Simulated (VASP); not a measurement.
# A VASP 6.6.1 single-point calculation on GaAs

INCAR

```
LCHARG = .FALSE.
GGA = RE
ENCUT = 520
IBRION = -1
LREAL = .FALSE.
SIGMA = 0.02
NSW = 0
PREC = Accurate
ALGO = Fast
ISMEAR = -1
LASPH = .TRUE.
LWAVE = .FALSE.
NBANDS = 16
NELM = 63
ISIF = 2
EDIFF = 1E-7
```

KPOINTS

```
KPOINTS created by Atomic Simulation Environment
0
Monkhorst-Pack
8 8 8
0 0 0
```

POSCAR

```
Ga As
 1.0000000000000000
     0.0410876768000000    2.8316764961000001    2.8316764961000001
     2.8316764961000001    0.0410876768000000    2.8316764961000001
     2.8316764961000001    2.8316764961000001    0.0410876768000000
 Ga  As
   1   1
Cartesian
  0.0056029329173430  0.0056029329173430  0.0056029329173430
  1.4205072343326572  1.4205072343326572  1.4205072343326570
```

The recommended PBE PAW datasets give the neutral cell 18 valence electrons.

Command

```
mpirun -np 1 vasp_std
```

**Question.** How does this run end, and what does it give?

**Answer.** It converged. Results: gap between bands v and c on the k mesh 1.35 eV; least direct gap on the k mesh 1.35 eV; pressure 6.3 GPa; largest force 0.02 eV/Å. Band v is the last that the valence electrons fill when counted band by band, and c is the next.

OSZICAR

```
N       E                     dE             d eps       ncg     rms          rms(c)
DAV:   1     0.828967950624E+02    0.82897E+02   -0.89914E+03  1976   0.157E+03
DAV:   2    -0.143409827492E+01   -0.84331E+02   -0.80336E+02  2280   0.306E+02
DAV:   3    -0.766293637827E+01   -0.62288E+01   -0.62110E+01  2312   0.652E+01
DAV:   4    -0.775352399736E+01   -0.90588E-01   -0.90578E-01  2440   0.872E+00
DAV:   5    -0.775482165464E+01   -0.12977E-02   -0.12976E-02  2344   0.925E-01    0.300E+00
RMM:   6    -0.762937002431E+01    0.12545E+00   -0.14230E-01  2907   0.329E+00    0.180E+00
RMM:   7    -0.761610715649E+01    0.13263E-01   -0.73117E-02  2734   0.137E+00    0.627E-01
RMM:   8    -0.761870097616E+01   -0.25938E-02   -0.14136E-02  2784   0.106E+00    0.105E-01
RMM:   9    -0.761929202935E+01   -0.59105E-03   -0.23072E-03  2801   0.465E-01    0.524E-02
RMM:  10    -0.761954555438E+01   -0.25353E-03   -0.70520E-04  2901   0.213E-01    0.112E-02
RMM:  11    -0.761955374930E+01   -0.81949E-05   -0.11879E-04  3001   0.816E-02    0.468E-03
RMM:  12    -0.761955619601E+01   -0.24467E-05   -0.19056E-05  2859   0.319E-02    0.301E-03
RMM:  13    -0.761955716193E+01   -0.96592E-06   -0.39718E-06  2953   0.154E-02    0.107E-03
RMM:  14    -0.761955721720E+01   -0.55272E-07   -0.47072E-07  2322   0.588E-03
   1 F= -.76195572E+01 E0= -.76195572E+01  d E =-.684746E-12
```

The shifted mesh misses Γ, so a band edge there is missed.

On sound settings PBE gives a gap of 0.57 eV on its mesh and a pressure of 4.8 GPa for the intended cell.

The VASP run behind this (2 atoms in its input) needed 54 s of wall time on one MPI rank of Intel Xeon Platinum 8488C. The host was shared with other jobs.
